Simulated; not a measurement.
**TiSSe (Janus 1T monolayer): the band gap by level of theory**

All numbers come from a PAW code. (Calculated; non-magnetic; the phase may be known or hypothetical.)

TiSSe (Janus 1T monolayer), relaxed with r2SCAN. In-plane lattice: a = 3.488 Å, b = 3.488 Å, γ = 120.0°; thickness between the outer nuclei 2.92 Å. Ti has 3 S at 2.41 Å and 3 Se at 2.57 Å; S has 3 Ti at 2.41 Å; Se has 3 Ti at 2.57 Å.

Relaxed lattice by functional, symmetry kept:
```
functional   k mesh  a (Å)  thickness (Å)
       PBE    6×6×1  3.463           2.98
    r2SCAN  12×12×1  3.488           2.92
    PBEsol  12×12×1  3.417           2.96
       LDA  12×12×1  3.373           2.95
     HSE06    6×6×1  3.491           2.89
```

On this one geometry the levels give:
```tsv
level	k mesh	gap (eV)	kind	edges	least direct gap (eV)	rough cost
LDA	12×12×1	none (overlap 0.28)	–	–	–	6 core-seconds
PBE	12×12×1	none (overlap 0.21)	–	–	–	7 core-seconds
PBE+SOC	12×12×1	none (overlap 0.31)	–	–	–	30 core-seconds
r2SCAN	12×12×1	none (overlap 0.01)	–	–	–	15 core-seconds
HSE06	6×6×1	0.37	indirect	Γ → M	0.73	3 core-minutes
```
All runs use a smearing of 0.02 eV.
Wave cutoffs: 420 eV, 500 eV (r2SCAN).
Costs come from shared machines and give only the order; PBE's includes the band path. The runs had 4 threads of AMD EPYC 9R45 96-Core Processor (Zen 5) (shared host).

HSE06 gives an indirect gap of 0.37 eV, from Γ to M; the least direct gap is 0.73 eV at Γ. With PBE+SOC the bands overlap by 0.31 eV (counted from 1, band 34 peaks at Γ and band 35 bottoms out at M): no gap.

The levels disagree on the kind of gap: indirect with HSE06; no gap with LDA, PBE, PBE+SOC, r2SCAN.

Only the levels marked +SOC include spin-orbit coupling.

Overlapping bands make a metal at that level, for which these meshes are coarse; small forces, stresses and energy differences are uncertain. A small overlap in a semilocal functional can be an artefact that a hybrid or GW lifts.

The meshes of the hybrids are coarse, so their gaps aren't converged to the digits shown.
